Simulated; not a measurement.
CdTe built on the zincblende prototype, relaxed with r2SCAN: it is cubic, F-43m (No. 216); a = 6.560 Å in the conventional setting, 35.29 Å³ an atom. Cd has 4 Te at 2.84 Å; Te has 4 Cd at 2.84 Å. It was then strained (epitaxial in the plane normal to [111]), atoms relaxed again within the symmetry left. Unstrained, HSE06 gives 1.527 eV (Γ, 4×4×4 mesh), and the band edges keep their places in every row. The normal direction was relaxed to zero stress. Only one sign of strain is shown, since it lowers the symmetry, and equivalent edge states can then move with another slope on the other side. Stress is positive in compression. No spin polarisation and no zero-point or thermal motion.

Axes as in this cell:
```yaml
crystal:
  lattice:
    - [0.00000, 3.27996, 3.27996]
    - [3.27996, 0.00000, 3.27996]
    - [3.27996, 3.27996, 0.00000]
  atoms:
    - { symbol: Cd, position: [0.00000, 0.00000, 0.00000] }
    - { symbol: Te, position: [0.25000, 0.25000, 0.25000] }
```

```
strain (%)        ε  ΔE_g, HSE06 (eV)  Δin-plane stress (σ_xx − σ_xy), r2SCAN (GPa)
      -4.0  -0.0400            -0.081                                         +3.11
      -3.0  -0.0300            -0.034                                         +2.29
      -2.0  -0.0200            -0.004                                         +1.51
      -1.0  -0.0100            +0.006                                         +0.75
      -0.5  -0.0050            +0.006                                         +0.37
```

(1) Fit ΔE_g = a x + b x² to these rows by least squares, with x = ε.

(2) Fit the change of in-plane stress (σ_xx − σ_xy) in the same way.

(3) Predict the withheld row at -3.46 % (x = -0.0346).

## Answers

(1) The normal equations take Σx² = 3.025e-03, Σx³ = -1.001e-04, Σx⁴ = 3.541e-06, ΣxΔE = 4.250e-03 and Σx²ΔE = -1.611e-04, and give a = -1.57 eV, b = -89.9 eV; the largest residual is 0.001 eV.

(2) Δin-plane stress (σ_xx − σ_xy) = -73.3 x + (109) x² GPa. The slope, 73 GPa, is the biaxial modulus of the film.

(3) ΔE_g ≈ -1.57 × (-0.0346) + (-89.9) × (-0.0346)² = -0.053 eV, and Δin-plane stress (σ_xx − σ_xy) ≈ +2.67 GPa. The runs give -0.053 eV and +2.66 GPa, off by 0.000 eV and -0.01 GPa.

Spin-orbit coupling is left out, which matters wherever the heavy atoms make up the band edges.

Wall-clock times with 2 atoms in the input: r2SCAN single point (7 runs), 3.1 to 6.4 s each on 2 to 4 threads; HSE06 single point (7 runs), 18 to 42 s each on 2 to 4 threads, plus one NVIDIA H100 GPU for 5 of the runs. They ran on 2 to 4 threads of AMD EPYC 7R13 (Zen 3) or Intel Xeon at 2.7 GHz (where recorded), plus one NVIDIA H100 GPU for 5 of the runs. Launch command of the longest: `dft run input.yaml --threads 4 --pin off --max-ram 4608MiB --backend cpu --events-out ev --progress --plain --runs-dir out`. Each time covers all that its run computed. Some hosts were shared with other jobs. The program was a development build.
